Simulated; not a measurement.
## Trial structures of PbGeBr6

PbGeBr6 was placed in 8 structures, borrowed from other compounds or built from prototypes, and relaxed with PBEsol and then r2SCAN+rVV10 in a PAW code, symmetry kept. Energies are static, from a final single point; gaps are the least over its mesh and special points. All cells are spin-unpolarised, without nuclear motion, and some may be hypothetical.

```tsv
start	ends in	volume (Å³/atom)	energy, r2SCAN+rVV10 (meV/atom)	gap, r2SCAN+rVV10 (eV)	shaken (PBEsol)
TaNbAl6 type (No. 123)	P4/mmm	26.32	491	metal	falls 334 meV
ZrCrF6 type (No. 139)	Fm-3m	39.96	177	0.17	falls 122 meV
KCrF6 type (No. 148)	R-3	31.59	0	1.40	returns (8 atoms)
LaAlH6 type (No. 166)	R-3m	46.52	67	1.47	returns (8 atoms)
MgTiF6 type (No. 148)	R-3	30.13	2	1.30	returns (8 atoms)
BaTiF6 type (No. 166)	R-3m	46.52	67	1.47	returns (8 atoms)
MgZrF6 type (No. 225)	Fm-3m	39.95	177	0.17	falls 122 meV
MoWO6 type (No. 8)	Cm	45.70	17	1.66	falls 20 meV
```
Energies count from the lowest cell; the last column tells what a randomly displaced small cell does when relaxed without symmetry, which tests only the distortions that fit it.

The two lowest cells, from KCrF6 type (No. 148) and MgTiF6 type (No. 148), differ by 2 meV an atom, too little for a functional to decide. With PBEsol some shaken cells land within 15 meV an atom of the lowest symmetric one. Other structures, not tried here, could lie lower.

The start from LaAlH6 type (No. 166) relaxes into the same structure as BaTiF6 type (No. 166). The start from ZrCrF6 type (No. 139) relaxes into the same structure as MgZrF6 type (No. 225). The cells shaken are PBEsol's, whose volumes can differ from those tabled by ten per cent. The falls are PBEsol's, in meV an atom on the shaken cell's own mesh; a cell that falls isn't a minimum, and its place in the table may change once it distorts.

The cells in order of energy (the first three):
- KCrF6 type (No. 148): R-3, 31.59 Å³ an atom. Around Ge lie 6 Br at 2.50 Å; around Pb lie 6 Br at 3.06 Å; around Br lie 1 Ge at 2.50 Å and 1 Pb at 3.06 Å.
- MgTiF6 type (No. 148): R-3, 30.13 Å³ an atom. Around Ge lie 6 Br at 2.49 Å; around Pb lie 6 Br at 3.05 Å; around Br lie 1 Ge at 2.49 Å and 1 Pb at 3.05 Å.
- MoWO6 type (No. 8): Cm, 45.70 Å³ an atom. Ge has 4 Br at 2.26–2.30 Å; Pb has 6 Br at 2.73–3.51 Å; Br has 2 Pb at 2.73–3.51 Å; Br has 1 Ge at 2.26 Å; Br has 1 Ge at 2.30 Å and 1 Pb at 3.33 Å; Br has 1 Ge at 2.30 Å and 1 Pb at 3.30 Å.

The lowest symmetric cell:
```
Ge Pb Br
1.0
     5.40855    3.12263    2.49410
    -5.40855    3.12263    2.49410
     0.00000   -6.24525    2.49410
Ge Pb Br
1 1 6
Direct
  0.00000 0.00000 0.00000
  0.50000 0.50000 0.50000
  0.36212 0.22884 0.99117
  0.22884 0.99117 0.36212
  0.00883 0.63788 0.77116
  0.77116 0.00883 0.63788
  0.63788 0.77116 0.00883
  0.99117 0.36212 0.22884
```

Spin-orbit coupling is left out; in compounds of Pb, Bi, Tl or Hg it can lower a gap by up to about 1 eV, split its edges or invert the bands.

For some runs the program warns that the potential is rough where the density is thin, which bears on the empty states there.

Wall time of the runs with 8 atoms in the input: r2SCAN+rVV10 single point (8 runs), 14 to 69 s each; r2SCAN+rVV10 relaxation (8 runs), 31 s to 3.9 min each; PBEsol relaxation (16 runs), 9.3 s to 7.4 min each. They ran on 4 threads of various Arm Neoverse and Intel Xeon processors. Launch command: `dft run input.yaml --threads 4 --pin off --max-ram 4608MiB --backend cpu --events-out ev --progress --plain --runs-dir out`. Each time covers all that its run computed. The hosts were shared with other jobs. The program was a development build.
